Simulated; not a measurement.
**Equation of state of thallium, diamond**

Level of theory: DFT, PBE, plane waves (420 eV) with PAW, scalar-relativistic.

The cell is scaled uniformly from the relaxed one, with fractional coordinates and shape fixed. Energies are extrapolated to zero smearing, pressures are those at the given smearing. Magnetic state: spin not included.

| V (Å³/atom) | E − E₀ (meV/atom) | P (GPa) |
| --- | --- | --- |
| 39.905 | 32.1 | 2.38 |
| 41.719 | 12.0 | 1.35 |
| 43.533 | 2.1 | 0.56 |
| 45.347 | 0.2 | -0.05 |
| 47.161 | 4.3 | -0.53 |
| 48.975 | 13.2 | -0.90 |
| 50.788 | 25.7 | -1.18 |

Q: Fit a third-order Birch-Murnaghan equation.

A: V₀ = 44.95 Å³/atom, B₀ = 14.1 GPa, B₀′ = 5.4.

Cost: 7 timed runs behind this (PBE equation of state; inputs of 2 atoms) took 11 to 16 s of wall time each (median 13 s), on one thread (processor not recorded). The program was a development build.
